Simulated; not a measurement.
Computed with DFT PBE, scalar-relativistic, plane waves, PAW, and for the lanthanide a 4f-in-core norm-conserving potential. All cells share a 690 eV cutoff and Γ-centred k meshes spaced about 0.3 Å⁻¹ or finer (0.25 for metals, 2π included). No spin polarisation.

Temperature and zero-point effects are left out.

Two forms of Ho3N were relaxed alike.

A.

```
CELL_PARAMETERS angstrom
3.59154 0.00000 0.00000
-1.79577 3.11036 0.00000
0.00000 0.00000 9.22949
ATOMIC_POSITIONS crystal
Ho 0.66667 0.33333 0.47586
Ho 0.00000 0.00000 0.80027
Ho 0.33333 0.66667 0.10813
N 0.00000 0.00000 0.56437
```

B.

```
CELL_PARAMETERS angstrom
6.66442 0.00000 0.00000
-3.33221 5.77156 0.00000
0.00000 0.00000 5.19371
ATOMIC_POSITIONS crystal
Ho 0.33333 0.66667 0.50000
Ho 0.66667 0.33333 0.50000
Ho 0.66353 0.00000 0.00000
Ho 0.00000 0.66353 0.00000
Ho 0.33647 0.33647 0.00000
Ho 0.00000 0.00000 0.50000
N 0.33333 0.66667 0.00000
N 0.66667 0.33333 0.00000
```

Question: Which would you expect to be lower, and how large is the difference?

Answer: A is lower, by 73 meV/atom. A has space group P3m1 (No. 156), 25.8 Å³/atom and no gap on its mesh; B has space group P-62m (No. 189), 25.0 Å³/atom and no gap. Counting Ho atoms around N (those within 1.25 times the shortest such distance or 1.15 times the sum of covalent radii; a plus sign parts nearer from farther groups), A has N 4 and B has N 3+2. The lower one is the more open, so pressure narrows the difference. Both come from trial cells of a structure search, whose lowest cell (I4/mmm, 22.2 Å³/atom) lies 72 meV/atom below the lower of the two.

Cells relaxed within their symmetry can be saddle points. Some candidate types were left out of the draw beforehand, so a known form may be missing.

The lanthanide is trivalent by construction, without f bands, f moments or other valences.

Time and hardware: 3 of the runs behind this (PBE cell relaxation; inputs of 4 to 8 atoms) needed 1.9 to 5.1 min of wall time each, on one thread of Intel Xeon at 2.7 GHz. Launch command: `dft run input.yaml --threads 1 --pin off --max-ram 2816MiB --backend cpu --events-out ev --progress --plain --runs-dir out`. The hosts were shared, and the program was a development build.
